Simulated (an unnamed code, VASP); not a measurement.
# Two plane-wave programs on TlH

```
CELL_PARAMETERS angstrom
3.18111 0.00000 0.00000
0.00000 3.18111 0.00000
0.00000 0.00000 3.18111
ATOMIC_POSITIONS crystal
Tl 0.00000 0.00000 0.00000
H 0.50000 0.50000 0.50000
```

The cell comes from a database or a generator and needn't be the stable form of this composition.

Alike in both runs: task single point; functional LDA; k mesh 6 × 6 × 6; occupations gaussian, width 0.05 eV; no spin polarisation.

|  | VASP | unnamed code |
| --- | --- | --- |
| version | VASP 6.6.1 | unnamed code |
| potentials or method | VASP PAW LDA potentials, release 64 (Tl_d, H) | scalar-relativistic, plane waves, PAW |
| plane-wave cutoff (eV) | 520 | 420 |
| valence electrons in the cell | 14 | 14 |

The unnamed code gave:

```
gap on the k mesh at the Fermi level (eV) : none
pressure (GPa)                            : -0.5
```

Estimate VASP's values.

gap on the k mesh at the Fermi level (eV): none; pressure (GPa): -0.4.

A gap of «none» marks a metal or a gap that the smearing closes.

The runs have no spin-orbit coupling, so splittings on Tl are missing.

Run times:

|  | VASP | unnamed code |
| --- | --- | --- |
| wall time | not given | 1.2 s |
| run on | 1 core | 1 thread |
| processor | Intel Xeon 6975P-C (Granite Rapids) | Arm Neoverse N1 |
| launch command | `mpirun -np 1 vasp_std > vasp.out` | `dft run input.yaml --threads 1 --pin off --max-ram 1228MiB --backend cpu --events-out ev --progress --plain --runs-dir out` |

Each time is that of a single run on a shared host, so it is rough. A run may also have computed things that aren't shown. The unnamed code was a development build.
